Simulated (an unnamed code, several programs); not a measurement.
TiTe2 built on the fluorite prototype, relaxed with r2SCAN in the unnamed code (plane waves, PAW): it is cubic, Fm-3m (No. 225); conventional cell a = 6.880 Å, 27.14 Å³ an atom. Ti has 8 Te at 2.98 Å; Te has 4 Ti at 2.98 Å. The cell was then scaled with its shape and fractional coordinates held. No spin polarisation. The prototype was imposed, so other structures may be more stable.

```tsv
V (Å³/atom)	E (meV/atom)
25.513	20.11
27.141	0.00
27.956	4.28
28.770	16.46
```

Q: Pass a cubic E = c₀ + c₁u + c₂u² + c₃u³, with u = V − 27.345 Å³, through these points.

A: c₀ = 0.26, c₁ = +2.651, c₂ = 6.662, c₃ = -0.3820 (meV and Å³).

Q: Where is the minimum, and what bulk modulus follows?

A: dE/du = 0 at u = -0.196, so V₀ = 27.15 Å³. B = V₀ d²E/dV² = 27.15 × (2c₂ + 6c₃u) = 27.15 × 13.772 = 374 meV/Å³, and 1 meV/Å³ is 0.16022 GPa: 60 GPa. A third-order Birch-Murnaghan fit to all five points gives 27.14 Å³ and 60 GPa.

Q: Predict the energy and the pressure at the withheld volume, 26.327 Å³.

A: With u = -1.018: E ≈ 4.87 meV and P = −dE/dV ≈ +1.94 GPa. The run gives 4.72 meV and, from its stress, +1.92 GPa.

Cost: 5 of the runs behind this (r2SCAN single point; inputs of 3 atoms) took 2.7 to 3.1 s of wall time each (median 2.8 s), on 2 threads of Arm Neoverse V2. The hosts were shared with other jobs. The unnamed code was a development build.
